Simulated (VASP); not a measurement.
**VASP 6.6.1 run: MgSe**

INCAR

```
IBRION = -1
LASPH = .TRUE.
PREC = Normal
NSW = 0
ISIF = 2
ENCUT = 520
EDIFF = 1E-7
NELM = 62
LREAL = .FALSE.
LWAVE = .FALSE.
GGA = PE
SIGMA = 0.02
LCHARG = .FALSE.
NBANDS = 11
ISMEAR = -1
```

KPOINTS

```
KPOINTS created by Atomic Simulation Environment
0
Gamma
8 8 8
0 0 0
```

POSCAR

```
Mg Se
 1.0000000000000000
     0.0000000000000000    2.9438060713000000    3.0133381735999998
     2.9438060713000000    0.0000000000000000    3.0133381735999998
     2.9438060713000000    2.9438060713000000    0.0000000000000000
 Mg  Se
   1   1
Cartesian
  0.0000000000000000  0.0000000000000000  0.0000000000000000
  1.4719030356500000  1.4719030356500000  1.5066690867999999
```

The recommended PBE PAW datasets give the neutral cell 8 valence electrons.

Command

```
mpirun -np 1 vasp_std
```

OSZICAR

```
N       E                     dE             d eps       ncg     rms          rms(c)
DAV:   1     0.235673410195E+02    0.23567E+02   -0.32068E+03  1314   0.558E+02
DAV:   2    -0.610916659013E+01   -0.29677E+02   -0.28578E+02  1565   0.941E+01
DAV:   3    -0.785162821163E+01   -0.17425E+01   -0.17403E+01  1609   0.247E+01
DAV:   4    -0.786288305255E+01   -0.11255E-01   -0.11254E-01  1521   0.236E+00
DAV:   5    -0.786297858920E+01   -0.95537E-04   -0.95536E-04  1577   0.212E-01    0.300E+00
DAV:   6    -0.754118594106E+01    0.32179E+00   -0.67235E-01  1412   0.291E+00    0.182E+00
DAV:   7    -0.750659900235E+01    0.34587E-01   -0.25607E-01  1508   0.194E+00    0.102E+00
DAV:   8    -0.751203351749E+01   -0.54345E-02   -0.14302E-02  1460   0.624E-01    0.371E-01
DAV:   9    -0.751178447024E+01    0.24905E-03   -0.52324E-04  1537   0.110E-01    0.194E-01
DAV:  10    -0.751189334726E+01   -0.10888E-03   -0.52457E-04  1427   0.963E-02    0.271E-02
DAV:  11    -0.751190350571E+01   -0.10158E-04   -0.60973E-05  1511   0.308E-02    0.278E-02
DAV:  12    -0.751190514553E+01   -0.16398E-05   -0.72059E-06  1547   0.116E-02    0.247E-03
DAV:  13    -0.751190519260E+01   -0.47072E-07   -0.11910E-07  1556   0.183E-03
   1 F= -.75119052E+01 E0= -.75119052E+01  d E =-.248909E-10
```

Standard output (part)

```
POSCAR found type information on POSCAR MgSe
 POSCAR found :  2 types and       2 ions
 LDA part: xc-table for (Slater+PW92), standard interpolation
 POSCAR, INCAR and KPOINTS ok, starting setup
 WAVECAR not read
 entering main loop
```

From OUTCAR

```
k-points           NKPTS =     59   k-points in BZ     NKDIM =     59   number of bands    NBANDS=     11

   NELECT =       8.0000    total number of electrons

   dimension x,y,z NGX =    24 NGY =   24 NGZ =   24
   dimension x,y,z NGXF=    48 NGYF=   48 NGZF=   48

  energy-cutoff  :      520.00
  volume of cell :       52.23
      direct lattice vectors                 reciprocal lattice vectors
     0.000000000  2.943806071  3.013338174    -0.169848145  0.169848145  0.165928937
     2.943806071  0.000000000  3.013338174     0.169848145 -0.169848145  0.165928937
     2.943806071  2.943806071  0.000000000     0.169848145  0.169848145 -0.165928937

 k-points in reciprocal lattice and weights: KPOINTS created by Atomic Simulation Env
   0.00000000  0.00000000  0.00000000       0.002
   0.12500000  0.00000000  0.00000000       0.016
   0.25000000  0.00000000  0.00000000       0.016
   0.37500000 -0.00000000  0.00000000       0.016
   0.50000000  0.00000000  0.00000000       0.008
   0.12500000  0.12500000  0.00000000       0.004
   0.25000000  0.12500000  0.00000000       0.016
   0.37500000  0.12500000  0.00000000       0.016
   ...

 E-fermi :   1.1142

 k-point     1 :       0.0000    0.0000    0.0000
  band No.  band energies     occupation
      1     -10.9133      2.00000
      2       0.6647      2.00000
      3       0.7319      2.00000
      4       0.7319      2.00000
      5       3.3757      0.00000
      6       7.8342      0.00000
      7       7.8463      0.00000
      8       7.8463      0.00000
      9      10.8070      0.00000
     10      11.2101      0.00000
     11      12.4214      0.00000

 k-point     2 :       0.1250    0.0000    0.0000
  band No.  band energies     occupation
      1     -10.8395      2.00000
      2      -0.0662      2.00000
      3       0.6204      2.00000
      4       0.6777      2.00000
      5       4.1154      0.00000
      6       7.6725      0.00000
      7       8.0077      0.00000
      8       8.0302      0.00000
      9      10.3164      0.00000
     10      10.6230      0.00000
     11      12.4288      0.00000

 k-point     3 :       0.2500    0.0000    0.0000
  band No.  band energies     occupation
      1     -10.6499      2.00000
      2      -1.2729      2.00000
      3       0.4693      2.00000
      4       0.5559      2.00000
      5       4.9108      0.00000
      6       7.8608      0.00000
      7       8.0679      0.00000
      8       8.1685      0.00000
      9      10.4137      0.00000
     10      10.4965      0.00000
     11      11.6312      0.00000

 k-point     4 :       0.3750   -0.0000    0.0000
  band No.  band energies     occupation
      1     -10.4410      2.00000
      2      -2.1802      2.00000
      3       0.3328      2.00000
      4       0.4452      2.00000
      5       4.9972      0.00000
      6       7.7067      0.00000
      7       7.9050      0.00000
      8       8.6681      0.00000
      9      11.5587      0.00000
     10      11.6632      0.00000
     11      11.8229      0.00000

 k-point     5 :       0.5000    0.0000    0.0000
  band No.  band energies     occupation
      1     -10.3475      2.00000
      2      -2.5166      2.00000
      3       0.2798      2.00000
      4       0.4022      2.00000
      5       4.9474      0.00000
      6       7.5582      0.00000
      7       7.7561      0.00000
      8       8.9194      0.00000
      9      12.3150      0.00000
     10      13.4136      0.00000
     11      13.6205      0.00000

 ...

  Total        0.5125471      0.5125471      0.3714922      0.0000000      0.0000000      0.0000000
  in kB       15.7234581     15.7234581     11.3963052      0.0000000      0.0000000      0.0000000
  external PRESSURE =      14.2810738 kB  Pullay stress =       0.0000000 kB

 POSITION                                       TOTAL-FORCE (eV/Angst)
 -----------------------------------------------------------------------------------
      0.00000      0.00000      0.00000        -0.000000     -0.000000     -0.000000
      1.47190      1.47190      1.50667         0.000000      0.000000      0.000000
 -----------------------------------------------------------------------------------
    total drift:                               -0.000003     -0.000003     -0.000004

  FREE ENERGIE OF THE ION-ELECTRON SYSTEM (eV)
  ---------------------------------------------------
  free  energy   TOTEN  =        -7.5119051926 eV

  energy  without entropy=       -7.5119051926  energy(sigma->0) =       -7.51190519
```

It converged. Results: gap between bands v and c on the k mesh 2.64 eV; least direct gap on the k mesh 2.64 eV; pressure 1.4 GPa. Band v is the last that the valence electrons fill when counted band by band, and c is the next.

On sound settings PBE gives a gap of 2.64 eV on its mesh and a pressure of 1.4 GPa for the intended cell.

The run took about 12 s on one core of a shared host (Intel Xeon Platinum 8488C) and held 0.16 GiB at most.
